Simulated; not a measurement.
Level of theory: DFT PBE, scalar-relativistic, plane waves, PAW. Settings: cutoff 420 eV, Γ-centred meshes spaced at most about 0.3 Å⁻¹, and about 0.25 Å⁻¹ or finer for metals (2π included), Gaussian smearing. No spin polarisation.

All energies are static (0 K, no zero-point motion).

Problem. Order these relaxed structures of Ti3Si2Br by energy, lowest first, with the energy over the lowest of them.
A. Space group P2_1/m (No. 11), monoclinic, a = 6.738 Å, b = 3.606 Å, c = 10.129 Å, β = 96.1°. Ti on its first site has 6 Si at 2.57–2.69 Å; Ti on its second site is surrounded by 4 Si at 2.49–2.71 Å and 1 Br at 2.60 Å; Si on its first site has 2 Si at 2.37 Å and 7 Ti at 2.49–2.71 Å; Br has 3 Ti at 2.60–2.73 Å; 2 more sites not described.
B. Space group P-3m1 (No. 164), trigonal, a = 3.740 Å, c = 9.165 Å. Ti on a site of symmetry -3m has 6 Si at 2.54 Å; Ti on a site of symmetry 3m has 3 Si at 2.45 Å and 3 Br at 3.00 Å; Si is surrounded by 6 Ti at 2.45–2.54 Å; Br has 6 Ti at 3.00 Å.

Solution. A (0 meV/atom), B (130 meV/atom). Counting Si or Ti atoms around Br (for each partner element, those within 1.25 times its shortest distance or 1.15 times the sum of covalent radii, where it is the nearest in units of that sum or under 1.3): A has Br 3; B has Br 6. A holds Si–Si chains (shortest 2.37 Å); in B the shortest Si–Si distance is 3.44 Å. Origin: A, invented, then shaken at random and relaxed again; B, invented.

No dispersion correction is applied, so the spacing and binding between layers, chains or molecules are poorly described (P2_1/m), and this can change margins and order among such cells. A magnetic state wasn't ruled out in cells without spin, among them P-3m1. Cells relaxed within their symmetry can be saddle points. Some structure types and database cells were kept out of the candidates from the start, so a known form may be missing.
